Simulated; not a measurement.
## Structure search for AlPd4

Theory: DFT PBE, scalar-relativistic, plane waves, PAW. Settings: cutoff 420 eV, Γ-centred meshes spaced at most about 0.3 Å⁻¹, and about 0.25 Å⁻¹ or finer for metals (2π included), Gaussian smearing. No spin polarisation.

The zero of energy is the elements' standard structures at the same level; no fitted shifts are applied.

All energies are static (0 K, no zero-point motion). The comparison covers the computed candidates alone.

Invented guesses were relaxed alike, and ends that match in structure were merged. ΔE counts from the first row. Coordination counts all near atoms (those within 1.25 times the shortest distance at each site; a plus sign parts nearer from farther groups; a slash parts the counts of unlike sites). The ends were matched against large subsets of the Crystallography Open Database and the Materials Project, so a missing match doesn't prove that a structure is unreported.

```json
{"#": "1", "reached from": "Co4H type (P-3m1)", "type and space group": "P-3m1 (No. 164)", "atoms": "5", "Å³/atom": "15.2", "coordination": "Al 6+6, Pd 12/3+9", "ΔE (meV/atom)": "0", "gap on mesh (eV)": "0.00", "in databases": "no match"}
{"#": "2", "reached from": "MnGa4 type (Im-3m)", "type and space group": "Im-3m (No. 229)", "atoms": "5", "Å³/atom": "18.0", "coordination": "Al 8, Pd 2+6", "ΔE (meV/atom)": "332", "gap on mesh (eV)": "0.00", "in databases": "no match"}
{"#": "3", "reached from": "random cell", "type and space group": "I4/mmm (No. 139)", "atoms": "5", "Å³/atom": "18.4", "coordination": "Al 4, Pd 5", "ΔE (meV/atom)": "437", "gap on mesh (eV)": "0.00", "in databases": "no match"}
{"#": "4", "reached from": "random cell", "type and space group": "P-43m (No. 215)", "atoms": "5", "Å³/atom": "18.0", "coordination": "Al 4, Pd 1+3", "ΔE (meV/atom)": "513", "gap on mesh (eV)": "0.00", "in databases": "no match"}
```

The lowest: Space group P-3m1 (No. 164), trigonal, a = 2.848 Å, c = 10.802 Å. Around Al lie 6 Pd at 2.54 Å and 6 Al at 2.85 Å; Pd on its first site has 3 Al at 2.54 Å and 9 Pd at 2.85 Å; Pd on its second site is surrounded by 12 Pd at 2.82–2.85 Å. Its energy over the elements is −0.36 eV/atom. A negative formation energy is needed for stability but isn't enough: competing phases decide. An observed structure of this formula, if there is one, may be missing.

```yaml
crystal:
  lattice:
    - [2.84830, 0.00000, 0.00000]
    - [-1.42415, 2.46670, 0.00000]
    - [0.00000, 0.00000, 10.80196]
  atoms:
    - { symbol: Al, position: [0.00000, 0.00000, 0.00000] }
    - { symbol: Pd, position: [0.33333, 0.66667, 0.82122] }
    - { symbol: Pd, position: [0.33333, 0.66667, 0.39415] }
    - { symbol: Pd, position: [0.66667, 0.33333, 0.17878] }
    - { symbol: Pd, position: [0.66667, 0.33333, 0.60585] }
```

The second: Space group Im-3m (No. 229), cubic, a = 5.647 Å. Al has 8 Pd at 2.45 Å; Pd has 2 Al at 2.45 Å and 6 Pd at 2.82 Å. Counting all near atoms, the first has Al 6+6, Pd 12/3+9 and the second has Al 8, Pd 2+6. Cells relaxed within their symmetry can be saddle points.

Space group Im-3m (No. 229). a = 5.647 Å, b = 5.647 Å, c = 5.647 Å, α = 90.00°, β = 90.00°, γ = 90.00°
```
atom  site  symmetry       x       y       z
  Al    2a      m-3m  0.0000  0.0000  0.0000
  Pd    8c      .-3m  0.2500  0.2500  0.7500
```

Some candidate types were left out of the draw beforehand, so a known form may be missing.
